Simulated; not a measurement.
# NiCl2: two electronic states of one cell

An SCF can end in more than one state. Here NiCl2, a known cell with elements exchanged on some sites, is run from each state found earlier: which lies lowest, and what else changes?

Method: DFT, r2SCAN, with U_eff = 1.39 eV on Ni d, plane waves, PAW.

### 1 Geometry

Cell: a = 3.586 Å, b = 3.562 Å, c = 6.235 Å, α = 106.29°, β = 105.32°, γ = 58.54°. First neighbours, in Å: Ni1: 6 Cl at 2.35 to 2.62; Cl2: 3 Ni at 2.35 to 2.62; Cl3: 3 Ni at 2.38 to 2.62.

As a file:

```
CELL_PARAMETERS angstrom
1.75905 3.12417 0.05079
-1.73514 3.11037 0.01839
0.04534 -2.01247 5.90146
ATOMIC_POSITIONS crystal
Ni 0.02654 0.97972 0.02271
Cl 0.25296 0.29291 0.77493
Cl 0.72194 0.72681 0.26122
```

The states: A, Ni1 up (collinear spin); B, no atom with a moment over 0.3 μB (no spin polarisation). Each run reads its own saved solution as saved_state.

### 2 Run from state A

input.yaml

```yaml
crystal:
  lattice:
    - [1.759048, 3.124169, 0.050793]
    - [-1.735143, 3.110368, 0.018391]
    - [0.045337, -2.012465, 5.901457]
  atoms:
    - { symbol: Ni, position: [0.026543, 0.979715, 0.022709], spin: 2.0 }
    - { symbol: Cl, position: [0.252956, 0.292908, 0.774933] }
    - { symbol: Cl, position: [0.721945, 0.726808, 0.261221] }
kpoints:
  mp_grid: { grid: [6, 6, 3], shift: [0.0, 0.5, 0.0] }
magnetization:
  spin_polarized: true
scf:
  occupations: { method: fermi_dirac, width: 0.1394 }
  lower_state_search: "off"
  max_iter: 200
hamiltonian:
  pseudopotentials: { kind: paw }
  xc: r2scan
  hubbard:
    sites: [{ species: Ni, l: d, u_eff: 1.39 }]
    projectors: all-electron-ortho-atomic
basis:
  ecutwfc: 500
  fft_grid_basis: typed
output:
  forces: true
  stress: true
  eigenvalues: true
  bader: true
  populations: true
  elf: true
  write_potential: true
  volumetric_format: npy
  dos:
    e_range: [-12, 8]
    de: 0.05
    projected: { site_lists: { Cl: [Cl], Ni: [Ni] } }
checkpoint:
  read: saved_state
```

Launch:

```
$ dft run input.yaml --threads 1 --pin off --max-ram 2560MiB --backend cpu --events-out ev --progress --plain --runs-dir out
```

Log (excerpt; [...] marks lines left out):

```text
Warning: RAYON_NUM_THREADS=1 ignored (pool sized by the plan → 1); use --threads N
Ni: projections on atomic orbitals take those of the free atom [Ne] 3s2 3p6 3d8 4s2, of charge +0.00 (hamiltonian.pseudopotentials.projection_atoms); the dataset's partial waves leave at most 1.6e-6 of an orbital's norm unspanned inside its sphere
Cl: projections on atomic orbitals take those of the free atom [Ne] 3s2 3p5, of charge +0.00 (hamiltonian.pseudopotentials.projection_atoms); the dataset's partial waves leave at most 2.1e-7 of an orbital's norm unspanned inside its sphere
[...]
Pseudopotentials: kind: paw
Pseudopotential: Ni, paw, valence charge 18, recommended cutoff 500 eV (meta_gga), Ni.paw
Pseudopotential: Cl, paw, valence charge 7, recommended cutoff 500 eV (meta_gga), Cl.paw
Functional definition: r2SCAN
[...]
Crystal: 3 atoms, lattice volume = 64.518 Å³
Basis set: ecut = 500 eV, 1655 PW (Γ), exchange–correlation on 108×108×192 points (64 copies of the dense FFT grid, shifted against one another)
Bands: 21, of which v1, the nominal top of the filled ones, is band 16 counted from 1 (15 counted from 0)
Symmetry: 1 space group operations
Space group: P1 (ITA 1), of the structure as read, at distance tolerance 4.0e-5 Å
Magnetic group: BNS 1.1 (UNI 1), of the structure as read, at distance tolerance 4.0e-5 Å
k-points: 54 of 108 (time reversal used)
[...]
SCF converged after 10 iterations
Magnetization: 1.9999 μB (17.0000 up, 15.0000 down)
Absolute magnetization: 2.0631 μB (∫|ρ↑−ρ↓|, with the PAW one-centre terms)
Spin contamination: 0.0033 ħ² per cell (⟨S²⟩ above its minimum at these occupations)
Per-site moments (μB) at R_I (Å): [(1.6634766520261868, 0.9673295907721415), (0.13316695356354497, 0.9673295907721415), (0.13480866003271863, 0.9837742459658555)]
Free energy (F): -8015.052965 eV
[...]
E sigma→0 (E₀):  -8015.052915 eV
Entropy (-TS):   -0.000099 eV (-0.033 meV/atom)
Fermi energy:    4.785294 eV
[...]
--- Forces (eV/Å), atoms counted from 1 ---
  atom   1  Ni    -0.50346330    -0.00341903    -0.11022109
  atom   2  Cl     0.34025128    -0.23055375     1.01976952
  atom   3  Cl     0.16320001     0.23395902    -0.90956718
[...]
--- Stress (GPa, compression-positive) ---
       -3.257654      -0.079967      -0.683596
       -0.080617      -4.903008       1.313299
       -0.683697       1.314073      -5.626007
  P = ⅓ Tr σ = -4.5956 GPa (-45.956 kbar)
--- Band table (eV; the first three rows and the last of 108) ---
[... band rows left out ...]
[...]
Occupation matrices written to <dir>
--- Löwdin populations: 3 sites ---
  site symbol       q [e]    m [muB]
     0     Ni     16.8894     1.6365
     1     Cl      7.4826     0.1839
     2     Cl      7.4735     0.1857
  spilling = 0.004829 (of n_electrons = 32.000000)
--- Bader charges: 3 sites ---
  site symbol  charge [e]  shift [e]    m [muB]
     0     Ni      1.1575     0.0015     1.6744
     1     Cl     -0.5806     0.0008     0.1630
     2     Cl     -0.5770     0.0007     0.1625
  estimated error of the sums over rays = 2.1e-4 e
```

It took 97 s on 1 thread of Arm Neoverse V1, shared host; peak memory 0.63 GiB.

### 3 State A: levels and charges

States per cell by energy window, from dos.tsv and pdos.tsv (tetrahedra; eV from the Fermi level):

```
from    to  total    up  down  Cl p  Ni d
-6.0  -5.0   3.69  2.99  0.70  1.49  1.90
-5.0  -4.0   3.35  2.01  1.35  1.76  1.46
-4.0  -3.0   4.99  2.32  2.67  2.41  2.46
-3.0  -2.0   5.56  1.91  3.66  3.41  2.07
-2.0  -1.0   2.40  1.77  0.63  1.97  0.41
-1.0   0.0   0.00  0.00  0.00  0.00  0.00
 0.0   1.0   0.00  0.00  0.00  0.00  0.00
 1.0   2.0   2.00  0.00  2.00  0.35  1.61
 2.0   3.0   0.00  0.00  0.00  0.00  0.00
 3.0   4.0   0.00  0.00  0.00  0.00  0.00
 4.0   5.0   0.17  0.16  0.01  0.03  0.00
```

On the mesh the valence top lies at -1.29 eV and the conduction bottom at 1.34 eV on this scale.

By element, from the tables in the log (a charge is positive for electrons lost): Löwdin charges also hold the electrons that the projection spills.

```
element  atoms  Bader charge (e)  Bader volume (Å³)  Löwdin charge (e)  Bader moment, size (μB)
     Ni      1             +1.16               11.1              +1.11                     1.67
     Cl      2             -0.58       26.6 to 26.8     -0.48 to -0.47                     0.16
```

The Löwdin projection spills 0.5 % of the electrons and depends on the orbitals chosen; where it disagrees with Bader's partition, neither is an observable.

Eigenvalues of the corrected shells' occupation matrices:

```
atom  shell  spin               eigenvalues
 Ni1      d    up  1.00 1.00 1.00 1.00 1.00
 Ni1      d  down  0.15 0.20 1.00 1.00 1.00
```

The main site moments: Ni1 up.

### 4 State B: the run

input.yaml, as its differences from that of step 2:

```diff
@@ -6,3 +6,3 @@
   atoms:
-    - { symbol: Ni, position: [0.026543, 0.979715, 0.022709], spin: 2.0 }
+    - { symbol: Ni, position: [0.026543, 0.979715, 0.022709] }
     - { symbol: Cl, position: [0.252956, 0.292908, 0.774933] }
@@ -12,3 +12,3 @@
 magnetization:
-  spin_polarized: true
+  spin_polarized: false
 scf:
```

Launch:

```
$ dft run input.yaml --threads 1 --pin off --max-ram 2560MiB --backend cpu --events-out ev --progress --plain --runs-dir out
```

Log (excerpt; [...] marks lines left out):

```text
Warning: RAYON_NUM_THREADS=1 ignored (pool sized by the plan → 1); use --threads N
Ni: projections on atomic orbitals take those of the free atom [Ne] 3s2 3p6 3d8 4s2, of charge +0.00 (hamiltonian.pseudopotentials.projection_atoms); the dataset's partial waves leave at most 1.6e-6 of an orbital's norm unspanned inside its sphere
Cl: projections on atomic orbitals take those of the free atom [Ne] 3s2 3p5, of charge +0.00 (hamiltonian.pseudopotentials.projection_atoms); the dataset's partial waves leave at most 2.1e-7 of an orbital's norm unspanned inside its sphere
[...]
[... 4 set-up lines as earlier in the session ...]
[...]
Crystal: 3 atoms, lattice volume = 64.518 Å³
[...]
  atom   2  Cl     0.11084796     0.22814297     1.21808174
  atom   3  Cl     0.25576348    -0.21299785    -1.12591213
[...]
--- Stress (GPa, compression-positive) ---
       -8.066011       0.599471       0.471898
        0.599525      -4.644330      -1.841284
        0.471849      -1.841291      -7.830362
  P = ⅓ Tr σ = -6.8469 GPa (-68.469 kbar)
--- Band table (eV; the first three rows and the last of 54) ---
  k-point 0: bands = ["-101.6587", "-60.9495", "-60.6622", "-60.1982", "-11.6697", "-10.9040", "-0.7859", "1.0364", "1.2787", "1.9884", "2.4040", "2.6138", "2.9318", "3.0298", "3.2263", "4.6686", "4.8916", "9.3136", "11.4228", "13.8583"]
[...]
Occupation matrices written to <dir>
--- Löwdin populations: 3 sites ---
  site symbol       q [e]
     0     Ni     17.1305
     1     Cl      7.3664
     2     Cl      7.3608
  spilling = 0.004445 (of n_electrons = 32.000000)
--- Bader charges: 3 sites ---
  site symbol  charge [e]  shift [e]
     0     Ni      0.9604     0.0015
     1     Cl     -0.4802     0.0007
     2     Cl     -0.4803     0.0008
  estimated error of the sums over rays = 1.2e-4 e
```

Run time: 69 s. Hardware: 1 thread of Arm Neoverse V1, shared host; peak memory 0.56 GiB.

### 5 What state B looks like

States per cell by energy window, from dos.tsv and pdos.tsv (tetrahedra; eV from the Fermi level):

```
from    to  total  Cl p  Ni d
-6.0  -5.0   1.49  1.13  0.11
-5.0  -4.0   2.76  2.30  0.31
-4.0  -3.0   5.53  4.11  1.33
-3.0  -2.0   2.47  1.80  0.63
-2.0  -1.0   5.75  0.88  4.83
-1.0   0.0   1.96  0.55  1.38
 0.0   1.0   2.04  0.69  1.32
 1.0   2.0   0.00  0.00  0.00
 2.0   3.0   0.00  0.00  0.00
 3.0   4.0   0.00  0.00  0.00
 4.0   5.0   0.02  0.00  0.00
```

Gathered by element (positive charge: electrons given up): Löwdin charges also hold the electrons that the projection spills.

```
element  atoms  Bader charge (e)  Bader volume (Å³)  Löwdin charge (e)
     Ni      1             +0.96               11.5              +0.87
     Cl      2             -0.48       26.4 to 26.6     -0.37 to -0.36
```

Löwdin charges rest on a small set of atomic orbitals that misses 0.4 % of the electrons, so they need not add up to the cell's charge and can differ from Bader's even in sign.

Occupation eigenvalues of the Hubbard shells:

```
atom  shell  spin               eigenvalues
 Ni1      d  each  0.54 0.79 0.99 0.99 0.99
```

### 6 Results

```
state  free energy (meV/atom)  largest site moment (μB)  size of the net moment (μB/cell)  gap (eV)  pressure (GPa)  largest force (eV/Å)  SCF cycles
    A                     0.0                      1.66                              2.00      2.63            -4.6                  1.10          10
    B                   559.1                         –                                 –     metal            -6.8                  1.24          15
```

What this shows: State A lies lowest, 559.1 meV per atom under state B. They differ in kind: A is gapped, B is a metal. At the same volume their pressures differ by 2.3 GPa, the state with the larger moments having the higher pressure, so it wants the larger volume. Not all runs allow spin: where it is off, the gap in energy is mostly the cost of forbidding moments, not two ends of one search.

Caveats: gaps of Fe, Co and Ni magnets can come out low on these datasets; the k mesh is coarse for a cell without a gap.
